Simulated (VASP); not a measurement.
# Si3H3C in VASP: further runs

Aim: see how the results for Si3H3C move with the level of theory and the settings. Levels: PBEsol, PBE+D3(BJ), LDA, RPBE, PBE. Tasks: phonons.

Program: VASP 6.6.1. These are calculated values, not measurements. Logs are shortened: lines on timing, memory, paths and dates and some standing lists are left out, and cuts for length are marked.

### 1 The slab as given

The cell holds a slab with vacuum, 14 atoms: a = 3.840 Å, b = 3.840 Å, c = 23.635 Å, α = 90.00°, β = 90.00°, γ = 120.00°.

The cell was built by a generator and needn't be a form met in nature.

### 2 Phonons, PBEsol

POSCAR reads:

```
Si3H3C
1.0
    3.8402969300      0.0000000000      0.0000000000
   -1.9201484600      3.3257947000      0.0000000000
    0.0000000000      0.0000000000     23.6350759500
  Si              C               H
     6     2     6
Direct
     0.0000000000000000    0.0000000000000000    0.3509602185154985
     0.6666666699999979    0.3333333300000021    0.3841514132043248
     0.6666666699999979    0.3333333300000021    0.4834555342676543
     0.3333333300000021    0.6666666699999979    0.5165444657323457
     0.3333333300000021    0.6666666699999979    0.6158485867956752
     0.0000000000000000    0.0000000000000000    0.6490397814845016
     0.0000000000000000    0.0000000000000000    0.7295171588601924
     0.0000000000000000    0.0000000000000000    0.2704828411398075
     0.3087544148259192    0.1543772074129596    0.7462996881477481
     0.8456227925870403    0.1543772074129596    0.7462996881477481
     0.8456227925870403    0.6912455851740809    0.7462996881477481
     0.1543772074129596    0.3087544148259192    0.2537003118522520
     0.6912455851740809    0.8456227925870403    0.2537003118522520
     0.1543772074129596    0.8456227925870403    0.2537003118522520
```

INCAR.step1 reads:

```
SYSTEM = Si3H3C
PREC     = Accurate       ! precision mode
ENCUT    = 600            ! plane-wave cutoff, eV
EDIFF    = 1E-8           ! SCF threshold, eV
ISMEAR   = -1             ! smearing method
SIGMA    = 0.05           ! smearing width, eV
LREAL    = .False.        ! projectors in reciprocal space
LASPH    = .True.         ! aspherical terms in the spheres
NELM     = 100            ! most SCF steps
ALGO     = Fast           ! electronic algorithm
ISIF     = 2              ! what is computed and relaxed
LWAVE    = .False.        ! write WAVECAR
LCHARG   = .False.        ! write CHGCAR
GGA      = PS             ! functional
KPAR     = 4            
IBRION   = 2              ! ionic algorithm
NSW      = 40             ! ionic steps
EDIFFG   = -0.002         ! ionic threshold
```

INCAR.step2 reads:

```
SYSTEM = Si3H3C
PREC     = Accurate       ! precision mode
ENCUT    = 600            ! plane-wave cutoff, eV
EDIFF    = 1E-8           ! SCF threshold, eV
ISMEAR   = -1             ! smearing method
SIGMA    = 0.05           ! smearing width, eV
LREAL    = .False.        ! projectors in reciprocal space
LASPH    = .True.         ! aspherical terms in the spheres
NELM     = 100            ! most SCF steps
ALGO     = Fast           ! electronic algorithm
ISIF     = 2              ! what is computed and relaxed
LWAVE    = .False.        ! write WAVECAR
LCHARG   = .False.        ! write CHGCAR
GGA      = PS             ! functional
KPAR     = 4            
IBRION   = 6              ! ionic algorithm
NFREE    = 2            
POTIM    = 0.015          ! step
NSW      = 1              ! ionic steps
```

KPOINTS reads:

```
regular mesh
0
Gamma
  6 6 1
  0 0 0
```

Potentials or basis: VASP PAW PBE potentials, release 64 (Si, C, H).

The run is started by

```
$ cat potpaw_PBE.64/Si/POTCAR potpaw_PBE.64/C/POTCAR potpaw_PBE.64/H/POTCAR > POTCAR
$ cp INCAR.step1 INCAR
$ mpirun -np 4 vasp_std > vasp.out
$ cp CONTCAR POSCAR
$ cp INCAR.step2 INCAR
$ mpirun -np 4 vasp_std > vasp.out
```

OUTCAR:

```text
SYSTEM = Si3H3C
   PREC = Accurate
   ENCUT = 600
   EDIFF = 1E-8
   ISMEAR = -1
   LREAL = .False.
   LASPH = .True.
   NELM = 100
   ISIF = 2
   GGA = PS
   IBRION = 6
   NFREE = 2
   POTIM = 0.015
   NSW = 1

 ion  position               nearest neighbor table
   1  0.000  0.000  0.351-   8 1.90   2 2.35   2 2.35   2 2.35
   2  0.667  0.333  0.384-   3 2.35   1 2.35   1 2.35   1 2.35
   3  0.667  0.333  0.483-   2 2.35   4 2.35   4 2.35   4 2.35
   4  0.333  0.667  0.517-   5 2.35   3 2.35   3 2.35   3 2.35
   5  0.333  0.667  0.616-   4 2.35   6 2.35   6 2.35   6 2.35
   6  0.000  0.000  0.649-   7 1.90   5 2.35   5 2.35   5 2.35
   7  0.000  0.000  0.730-  10 1.10  11 1.10   9 1.10   6 1.90
   8  0.000  0.000  0.270-  14 1.10  12 1.10  13 1.10   1 1.90
   9  0.309  0.154  0.746-   7 1.10
  10  0.846  0.154  0.746-   7 1.10
  11  0.846  0.691  0.746-   7 1.10
  12  0.154  0.309  0.254-   8 1.10
  13  0.691  0.846  0.254-   8 1.10
  14  0.154  0.846  0.254-   8 1.10

  LATTYP: Found a hexagonal cell.
 ALAT       =     3.8402969300
 C/A-ratio  =     6.1544917960

  Lattice vectors:

 A1 = (   3.8402969300,   0.0000000000,   0.0000000000)
 A2 = (  -1.9201484600,   3.3257947000,   0.0000000000)
 A3 = (   0.0000000000,   0.0000000000,  23.6350759500)

Analysis of symmetry for initial positions (statically):
=====================================================================
 Subroutine PRICEL returns:
 Original cell was already a primitive cell.

 Routine SETGRP: Setting up the symmetry group for a
 hexagonal supercell.

 Subroutine GETGRP returns: Found 12 space group operations
 (whereof 12 operations were pure point group operations)
 out of a pool of 24 trial point group operations.

The static configuration has the point symmetry D_3d.

Analysis of symmetry for dynamics (positions and initial velocities):
=====================================================================
 Subroutine PRICEL returns:
 Original cell was already a primitive cell.

 Routine SETGRP: Setting up the symmetry group for a
 hexagonal supercell.

 Subroutine GETGRP returns: Found 12 space group operations
 (whereof 12 operations were pure point group operations)
 out of a pool of 24 trial point group operations.

The dynamic configuration has the point symmetry D_3d.

 Subroutine INISYM returns: Found 12 space group operations
 (whereof 12 operations are pure point group operations),
 and found     1 'primitive' translations

----------------------------------------------------------------------------------------

                                     Primitive cell

  volume of cell :     301.8681

  direct lattice vectors                    reciprocal lattice vectors
     3.840296930  0.000000000  0.000000000     0.260396531  0.150340007  0.000000000
    -1.920148460  3.325794700  0.000000000     0.000000000  0.300680015  0.000000000
     0.000000000  0.000000000 23.635075950     0.000000000  0.000000000  0.042309997

  length of vectors
     3.840296930  3.840296928 23.635075950     0.300680015  0.300680015  0.042309997

  position of ions in fractional coordinates (direct lattice)
     0.000000000  0.000000000  0.350833168
     0.666666670  0.333333330  0.384104455
     0.666666670  0.333333330  0.483440028
     0.333333330  0.666666670  0.516559972
     0.333333330  0.666666670  0.615895545
[... 75 lines left out ...]
   LNONCOLLINEAR =      F non collinear calculations
   LSORBIT =      F    spin-orbit coupling
   LASPH  =      T    aspherical Exc in radial PAW
   ENCUT  =  600.0 eV  44.10 Ry    6.64 a.u.   7.67  7.67 47.21*2*pi/ulx,y,z
   NELM   =    100;   NELMIN=  2; NELMDL=  0     # of ELM steps
   EDIFF  = 0.1E-07   stopping-criterion for ELM
   LREAL  =      F    real-space projection
   EDIFFG = 0.1E-06   stopping-criterion for IOM
   NSW    =    205    number of steps for IOM
   IBRION =      6    ionic relax: 0-MD 1-quasi-New 2-CG
   NFREE  =      2    steps in history (QN), initial steepest desc. (CG)
   ISIF   =      2    stress and relaxation
   ISYM   =      2    0-nonsym 1-usesym 2-fastsym
   POTIM  = 0.0150    time-step for ionic-motion
   TEBEG  =    0.0;   TEEND  =   0.0 temperature during run
   PSTRESS=    0.0 pullay stress
   NELECT =      38.0000    total number of electrons
   NUPDOWN=      -1.0000    fix difference up-down
   EMIN   =  10.00;   EMAX   =-10.00  energy-range for DOS
   EFERMI =   0.00;   METHOD = LEGACY
   ISMEAR =    -1;   SIGMA  =   0.05  broadening in eV -4-tet -1-fermi 0-gaus
   EFERMI_NEDOS =   21; number of points for ismear=-14 and -15
   IALGO  =     68    algorithm
   IMIX   =      4    mixing-type and parameters
     AMIX     =   0.40;   BMIX     =  1.00
     AMIX_MAG =   1.60;   BMIX_MAG =  1.00
  volume/ion in A,a.u.               =      21.56       145.51
  Fermi-wavevector in a.u.,A,eV,Ry     =   0.820472  1.550467  9.159086  0.673174
  Thomas-Fermi vector in A             =   1.931460
   LORBIT       =      0    0 simple, 1 ext, 2 COOP (PROOUT), +10 PAW based schemes
   GGA     = PS    functional components
   LHFCALC =     F    Hartree Fock is set to
   AEXX    =    0.0000 exact exchange contribution
   IVDW    =     0    specifies the selected vdW correction
   LEPSILON=     F    determine dielectric tensor
   LRPA    =     F    only Hartree local field effects (RPA)
 finite differences with symmetry
 non-spin polarized calculation
 RMM-DIIS sequential band-by-band and
  energy-cutoff  :      600.00
  volume of cell :      301.87
 maximum number of plane-waves:     10157
 NGX is ok and might be reduce to    32
   NGX = 15   NGY = 15   NGZ = 95

--------------------------------------- Ionic step        1  -------------------------------------------

 number of electron      38.0000000 magnetization

 Free energy of the ion-electron system (eV)
  ---------------------------------------------------
  ext. energy  EPLUGINS =         0.00000000
  ---------------------------------------------------
  free energy    TOTEN  =       -74.79002379 eV

  energy without entropy =      -74.79000801  energy(sigma->0) =      -74.79001590

------------------------ aborting loop because EDIFF is reached ----------------------------------------

  FORCE on cell =-STRESS in cart. coord.  units (eV):
  Direction    XX          YY          ZZ          XY          YZ          ZX
  --------------------------------------------------------------------------------------
  -------------------------------------------------------------------------------------
  Total        0.9359304      0.9359304     -0.0695708      0.0000000      0.0000000     -0.0000000
  in kB        4.9674885      4.9674885     -0.3692500      0.0000000      0.0000000     -0.0000000
  external PRESSURE =       3.1885757 kB  Pullay stress =       0.0000000 kB
[... 125 lines left out ...]
  FREE ENERGIE OF THE ION-ELECTRON SYSTEM (eV)
  ---------------------------------------------------
  free  energy   TOTEN  =       -74.7883681976 eV

  energy  without entropy=      -74.7883518154  energy(sigma->0) =      -74.78836001

[... ionic steps 4 to 18 ...]

--------------------------------------- Ionic step       19  -------------------------------------------

 number of electron      38.0000000 magnetization

------------------------ aborting loop because EDIFF is reached ----------------------------------------
[... 91 lines left out ...]
--------------------------------------- Ionic step       21  -------------------------------------------

 number of electron      38.0000000 magnetization

 Free energy of the ion-electron system (eV)
  ---------------------------------------------------
  ext. energy  EPLUGINS =         0.00000000
  ---------------------------------------------------
  free energy    TOTEN  =       -74.78928949 eV

  energy without entropy =      -74.78927369  energy(sigma->0) =      -74.78928159

 E-fermi :   1.2015     XC(G=0):  -5.6666

 val. band max:        0.7579814824   @ k =   0.0000   0.0000   0.0000
 cond. band min:       1.6672811339   @ k =   0.5000   0.0000   0.0000
 fundamental gap:      0.9092996514
 Fermi energy:         1.2015041574

 k-point     1 :       0.0000    0.0000    0.0000
  band No.  band energies     occupation
      1     -13.0079      2.00000
      2     -12.9915      2.00000
      3     -10.7555      2.00000
      4      -9.8836      2.00000
      5      -9.0475      2.00000
      6      -5.5703      2.00000
[... 420 lines left out ...]
  FREE ENERGIE OF THE ION-ELECTRON SYSTEM (eV)
  ---------------------------------------------------
  free  energy   TOTEN  =       -74.7892894925 eV

  energy  without entropy=      -74.7892736887  energy(sigma->0) =      -74.78928159

 INTERNAL STRAIN TENSORS FROM DISPLACED ATOMS
 ============================================

 INTERNAL STRAIN TENSOR FOR ION    1 for displacements in x,y,z  (eV/Angst):
          X           Y           Z          XY          YZ          ZX
  --------------------------------------------------------------------------------
  x     0.00000    -0.00000    -0.00000     7.93429     0.00000     3.79511
  y     7.93429    -7.93429    -0.00000    -0.00000     3.79511     0.00000
  z     6.24747     6.24747   -21.43323     0.00000     0.00000     0.00000
[... 8 lines left out ...]
 INTERNAL STRAIN TENSOR FOR ION   14 for displacements in x,y,z  (eV/Angst):
          X           Y           Z          XY          YZ          ZX
  --------------------------------------------------------------------------------
  x   -20.22086    -4.35773    -2.54929    10.10848    -3.56114     7.75178
  y     8.04513     6.14533     1.47183    -7.93157     3.63973    -3.56114
  z     6.19562     2.00462     5.02954    -3.62951     3.80078    -6.58315

 Eigenvectors and eigenvalues of the dynamical matrix
   1 f  =   91.728865 THz   576.349457 2PiTHz 3059.745585 cm-1   379.359933 meV
   2 f  =   91.728865 THz   576.349456 2PiTHz 3059.745583 cm-1   379.359932 meV
   3 f  =   91.728305 THz   576.345937 2PiTHz 3059.726901 cm-1   379.357616 meV
   4 f  =   91.728305 THz   576.345937 2PiTHz 3059.726899 cm-1   379.357616 meV
   5 f  =   89.128479 THz   560.010747 2PiTHz 2973.006033 cm-1   368.605604 meV
   6 f  =   89.114519 THz   559.923039 2PiTHz 2972.540405 cm-1   368.547873 meV
[... 29 lines left out ...]
  36 f  =    1.950030 THz    12.252399 2PiTHz   65.045996 cm-1     8.064672 meV
  37 f  =    1.950030 THz    12.252399 2PiTHz   65.045996 cm-1     8.064672 meV
  38 f/i=    0.002159 THz     0.013568 2PiTHz    0.072033 cm-1     0.008931 meV
  39 f/i=    0.005087 THz     0.031966 2PiTHz    0.169700 cm-1     0.021040 meV
  40 f/i=    0.005087 THz     0.031966 2PiTHz    0.169700 cm-1     0.021040 meV
  41 f/i=    6.294146 THz    39.547285 2PiTHz  209.950107 cm-1    26.030484 meV
  42 f/i=    6.294615 THz    39.550232 2PiTHz  209.965751 cm-1    26.032424 meV

 ELASTIC MODULI CONTR FROM IONIC RELAXATION (kBar)
 Direction    XX          YY          ZZ          XY          YZ          ZX
 --------------------------------------------------------------------------------
 XX        -528.5289    -65.7182   -144.4559     -0.0000   -169.3382     -0.0000
 YY         -65.7182   -528.5289   -144.4559     -0.0000    169.3382      0.0000
 ZZ        -144.4559   -144.4559  -1424.1188     -0.0000      0.0000     -0.0000
 XY          -0.0000     -0.0000     -0.0000   -231.4054      0.0000   -169.3382
 YZ        -169.3382    169.3382      0.0000      0.0000   -396.2080     -0.0000
 ZX          -0.0000      0.0000     -0.0000   -169.3382     -0.0000   -396.2082
 --------------------------------------------------------------------------------
```

Run time: 19 min. Hardware: 4 MPI ranks of Intel Xeon Platinum 8488C (Sapphire Rapids), shared host; peak memory 0.7 GiB.

Results:

```yaml
Highest_phonon_frequency_at_Γ_LO-TO_splitting_left_out: 3060 cm⁻¹
Most_unstable_mode: 210i cm⁻¹
```

Phonon frequencies in cm⁻¹ (negative: imaginary):
| q point | frequencies |
| --- | --- |
| (0.000, 0.000, 0.000) | -210 -210 0 0 0 65 65 96 96 108 108 108 108 139 271 362 464 488 488 490 490 502 502 503 676 677 716 716 720 720 1223 1224 1381 1381 1381 1381 2973 2973 3060 3060 3060 3060 |

Caveat: some modes are imaginary; the PAW data sets were made with another functional, which shifts forces and pressure a little.

(Continued in part 2 of 3.)
